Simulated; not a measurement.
# SCF log, NaBF4

NaBF4 is taken as a distorted, unrelaxed cell, 12 atoms in the cell.

These are results of DFT, PBE, PAW, plane waves, scalar-relativistic, not measurements.

Input file:

```yaml
crystal:
  lattice:
    - [3.477916, 3.174354, -0.002775]
    - [3.460311, -3.155133, 0.028172]
    - [-0.025228, 0.033565, -6.999164]
  atoms:
    - { symbol: Na, position: [0.663393, 0.343407, 0.765462] }
    - { symbol: Na, position: [0.333438, 0.6599, 0.238158] }
    - { symbol: B, position: [0.142702, 0.824015, 0.752898] }
    - { symbol: B, position: [0.807547, 0.148198, 0.255862] }
    - { symbol: F, position: [0.302533, 0.726596, 0.896872] }
    - { symbol: F, position: [0.726018, 0.281025, 0.407831] }
    - { symbol: F, position: [0.726874, 0.273396, 0.081867] }
    - { symbol: F, position: [0.297131, 0.717814, 0.583401] }
    - { symbol: F, position: [0.20552, 0.133129, 0.751983] }
    - { symbol: F, position: [0.808489, 0.881858, 0.253728] }
    - { symbol: F, position: [0.135543, 0.207888, 0.238705] }
    - { symbol: F, position: [0.865534, 0.798632, 0.743504] }
hamiltonian:
  xc: pbe
  pseudopotentials: { kind: paw }
basis:
  ecutwfc: 420
kpoints:
  mp_grid: { grid: [3, 3, 2] }
scf:
  occupations: { method: fermi_dirac, width: 0.03 }
  lower_state_search: "off"
  algorithm: density_mixing
  max_iter: 200
  mixing: { algorithm: anderson, ndim: 1, beta: 0.05, preconditioner: none }
output:
  forces: true
  stress: true
```

Output (shortened):

```
Pseudopotentials: kind: paw
Pseudopotential: Na, paw, valence charge 9, recommended cutoff 420 eV (normal), Na.paw
Pseudopotential: B, paw, valence charge 3, recommended cutoff 420 eV (normal), B.paw
Pseudopotential: F, paw, valence charge 7, recommended cutoff 420 eV (normal), F.paw
Functional definition: PBE
Crystal: 12 atoms, lattice volume = 153.679 Å³
Basis set: ecut = 420 eV, 3003 PW (Γ), exchange–correlation on 64×64×96 points (8 copies of the dense FFT grid, shifted against one another)
Bands: 52, of which v1, the nominal top of the filled ones, is band 40 counted from 1 (39 counted from 0)
Symmetry: 1 space group operations
Space group: P1 (ITA 1), of the structure as read, at distance tolerance 5.4e-5 Å
k-points: 10 of 18 (time reversal used)
Non-local potential: Na, projectors of the file, l = 0: 3, l = 1: 2, l = 2: 1
Non-local potential: B, projectors of the file, l = 0: 2, l = 1: 2, l = 2: 1
Non-local potential: F, projectors of the file, l = 0: 2, l = 1: 2, l = 2: 1
Initial density: superposition of atomic densities (neutral atoms: chi_scale 0, normalization atom), corrected by the library's trained network
Initial wavefunctions: pseudopotential atomic-orbital guess
Functional: x = pbe(κ = 0.804, μ = 0.2195149727645171), c = pbe(β = 0.06672455060314922)
SCF iter   1: F=—  HF=-9763.018942 eV  |F-HF|=—  |Δ(HF+E_count)|=         —  Δρ=1.28e-3  dr2=1.02e-3  ethr=1.77e-3  ⟨swp⟩=6.4  Hψ=2241  notcnv=0  defer=13
SCF iter   2: F=—  HF=-9763.018411 eV  |F-HF|=—  |Δ(HF+E_count)|=   5.31e-4  Δρ=1.23e-3  dr2=9.74e-4  ethr=1.27e-6  ⟨swp⟩=3.0  Hψ=1068  notcnv=0  defer=55
SCF iter   3: F=—  HF=-9763.018575 eV  |F-HF|=—  |Δ(HF+E_count)|=   1.64e-4  Δρ=1.15e-3  dr2=8.17e-4  ethr=1.22e-6  ⟨swp⟩=1.0  Hψ=455  notcnv=0  defer=27
automatic band count: iteration 3 solves 49 bands in place of 52: the levels show a gap, and the empty bands left out lie too high to hold charge; the band table lists the bands solved (type scf.n_extra_bands for more)
SCF iter   4: F=—  HF=-9763.018728 eV  |F-HF|=—  |Δ(HF+E_count)|=   1.52e-4  Δρ=1.08e-3  dr2=6.92e-4  ethr=1.02e-6  ⟨swp⟩=1.0  Hψ=455  notcnv=0  defer=27
SCF iter   5: F=—  HF=-9763.018870 eV  |F-HF|=—  |Δ(HF+E_count)|=   1.42e-4  Δρ=1.02e-3  dr2=5.88e-4  ethr=8.65e-7  ⟨swp⟩=1.0  Hψ=455  notcnv=0  defer=27
SCF iter   6: F=—  HF=-9763.019000 eV  |F-HF|=—  |Δ(HF+E_count)|=   1.30e-4  Δρ=9.62e-4  dr2=5.05e-4  ethr=7.35e-7  ⟨swp⟩=1.0  Hψ=455  notcnv=0  defer=27
SCF iter   7: F=—  HF=-9763.019122 eV  |F-HF|=—  |Δ(HF+E_count)|=   1.22e-4  Δρ=9.09e-4  dr2=4.35e-4  ethr=6.31e-7  ⟨swp⟩=1.0  Hψ=455  notcnv=0  defer=27
SCF iter   8: F=—  HF=-9763.019231 eV  |F-HF|=—  |Δ(HF+E_count)|=   1.09e-4  Δρ=8.61e-4  dr2=3.78e-4  ethr=5.44e-7  ⟨swp⟩=1.0  Hψ=455  notcnv=0  defer=27
SCF iter   9: F=—  HF=-9763.019331 eV  |F-HF|=—  |Δ(HF+E_count)|=   1.00e-4  Δρ=8.15e-4  dr2=3.29e-4  ethr=4.72e-7  ⟨swp⟩=1.0  Hψ=455  notcnv=0  defer=27
[... 67 iterations left out ...]
SCF iter  77: F=—  HF=-9763.020118 eV  |F-HF|=—  |Δ(HF+E_count)|=   1.28e-7  Δρ=2.54e-5  dr2=2.28e-7  ethr=3.15e-10  ⟨swp⟩=1.0  Hψ=459  notcnv=0  defer=31
SCF iter  78: F=—  HF=-9763.020119 eV  |F-HF|=—  |Δ(HF+E_count)|=   1.16e-7  Δρ=2.42e-5  dr2=2.06e-7  ethr=2.85e-10  ⟨swp⟩=1.0  Hψ=455  notcnv=0  defer=31
SCF iter  79: F=—  HF=-9763.020119 eV  |F-HF|=—  |Δ(HF+E_count)|=   1.05e-7  Δρ=2.30e-5  dr2=1.86e-7  ethr=2.58e-10  ⟨swp⟩=1.0  Hψ=455  notcnv=0  defer=31
SCF iter  80: F=—  HF=-9763.020119 eV  |F-HF|=—  |Δ(HF+E_count)|=   9.51e-8  Δρ=2.19e-5  dr2=1.68e-7  ethr=2.33e-10  ⟨swp⟩=1.0  Hψ=455  notcnv=0  defer=31
SCF iter  81: F=—  HF=-9763.020119 eV  |F-HF|=—  |Δ(HF+E_count)|=   8.61e-8  Δρ=2.08e-5  dr2=1.52e-7  ethr=2.10e-10  ⟨swp⟩=1.0  Hψ=460  notcnv=0  defer=33
SCF iter  82: F=—  HF=-9763.020119 eV  |F-HF|=—  |Δ(HF+E_count)|=   7.80e-8  Δρ=1.98e-5  dr2=1.37e-7  ethr=1.90e-10  ⟨swp⟩=1.0  Hψ=455  notcnv=0  defer=33
SCF iter  83: F=—  HF=-9763.020119 eV  |F-HF|=—  |Δ(HF+E_count)|=   7.07e-8  Δρ=1.88e-5  dr2=1.24e-7  ethr=1.72e-10  ⟨swp⟩=1.0  Hψ=455  notcnv=0  defer=33
SCF iter  84: F=—  HF=-9763.020119 eV  |F-HF|=—  |Δ(HF+E_count)|=   6.40e-8  Δρ=1.79e-5  dr2=1.12e-7  ethr=1.55e-10  ⟨swp⟩=1.0  Hψ=455  notcnv=0  defer=33
SCF iter  85: F=—  HF=-9763.020119 eV  |F-HF|=—  |Δ(HF+E_count)|=   5.79e-8  Δρ=1.70e-5  dr2=1.01e-7  ethr=1.40e-10  ⟨swp⟩=1.0  Hψ=455  notcnv=0  defer=33
SCF iter  86: F=-9763.020120 eV  HF=-9763.020119 eV  |F-HF|=4.87e-7  |Δ(HF+E_count)|=   5.25e-8  Δρ=1.62e-5  dr2=9.17e-8  ethr=1.25e-10  ⟨swp⟩=2.0  Hψ=930  notcnv=0
SCF 1 converged in 86 iterations: F = -9763.020120 eV  dr2 = 9.17e-8
  greatest PAW one-centre occupation: 0.999 electrons in one spin orbital (limit 2), on the Na atom at site 0 (counted from 0), in its partial waves of l = 0
SCF converged after 86 iterations
Stability not checked: this state was not tested for a lower state beside it, because the mixer in use, unlike msr1, does not test its closes by its own steps (another_mixer; see scf.mixing.algorithm and scf.lower_state_search)
Free energy (F): -9763.020120 eV
Harris-Foulkes:  -9763.020119 eV  (|F-HF|=4.87e-7)
Internal energy: -9763.020120 eV  (E = F + TS)
E sigma→0 (E₀):  -9763.020120 eV
Fermi energy:    3.162761 eV
--- Per-component energies (eV) ---
  E_band       = -955.659876
  E_kinetic    = 2005.661239
  E_local      = -8187.632587  (includes V_loc(G=0)·N_el)
  E_nonlocal   = 842.456395
  E_hartree    = 2999.068433
  E_xc         = -781.062040
  E_vxc        = -995.168746  (∫ρ·V_xc dr)
  E_paw        = -2292.352423  (= ΣΔE_a)
  E_vpaw       = -619.127025  (= ΣTr[D̂ρ^β])
  E_aug_tail   = 0.016721  (compensation charges beyond the density's cutoff)
  E_ewald      = -4349.175856
  E_smearing   = -0.000000  (= −TS)
  E_closure    = -0.000000  (closes the sum)
  Σ components = -9763.020120   (vs F -9763.020120, Δ=0.00e0)
--- Forces (eV/Å), atoms counted from 1 ---
  atom   1  Na    -0.19859700    -0.03043046     0.24483399
  atom   2  Na    -0.16072104    -0.10024067    -0.16731118
  atom   3  B      4.36572362     0.06810495     3.03361683
  atom   4  B      6.30850970     0.47481734     3.77306702
  atom   5  F     -0.89853058     1.96412333    -3.20077894
  atom   6  F      0.23587254    -3.54138780    -4.21512170
  atom   7  F     -0.63596133    -1.59474745     0.67563188
  atom   8  F     -0.80995052    -0.02011627     0.37975301
  atom   9  F     -0.74766105    -0.82567317     0.09476079
  atom  10  F     -5.57359181     4.29278029     0.04920371
  atom  11  F     -0.16958745     0.34664132    -0.37226036
  atom  12  F     -1.71547142    -1.03385864    -0.29541103
  max |Σ_I F_I| component: 3.37e-5 eV/Å
--- Stress (GPa, compression-positive) ---
        5.003482      -3.932471      -1.420073
       -3.932485      10.122339      -0.111007
       -1.420073      -0.111024       8.983140
  P = ⅓ Tr σ = 8.0363 GPa (80.363 kbar)
```

Gaps of semilocal functionals run low against measured ones.

The run took 15 s on 2 threads of Intel(R) Xeon(R) Platinum 8259CL CPU @ 2.50GHz, with other jobs on the host, peak memory 0.44 GiB.
